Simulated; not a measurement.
Structure types of MgSe were relaxed at one common pressure (all-electron LAPW under PBE, scalar-relativistic, no spin polarisation, zero temperature). They take these volumes:

```json
{"type": "rocksalt", "space group": "Fm-3m", "V (Å³/atom)": "17.28"}
{"type": "CsCl", "space group": "Pm-3m", "V (Å³/atom)": "16.83"}
{"type": "zincblende", "space group": "F-43m", "V (Å³/atom)": "21.30"}
{"type": "NiAs", "space group": "P6_3/mmc", "V (Å³/atom)": "17.33"}
{"type": "WC", "space group": "P-6m2", "V (Å³/atom)": "17.84"}
```

Task: At about which pressure, and is the densest type also the lowest in enthalpy?

Result: 17 GPa. The densest is CsCl, and it is 516 meV/atom above rocksalt: its gain in pV doesn't pay for its higher energy here.

Time and hardware: 5 timed runs behind this (inputs of 2 to 4 atoms) needed 25 to 73 s of wall time each (median 38 s), on one thread of Arm Neoverse V1. The hosts were shared with other jobs. The program was a development build.
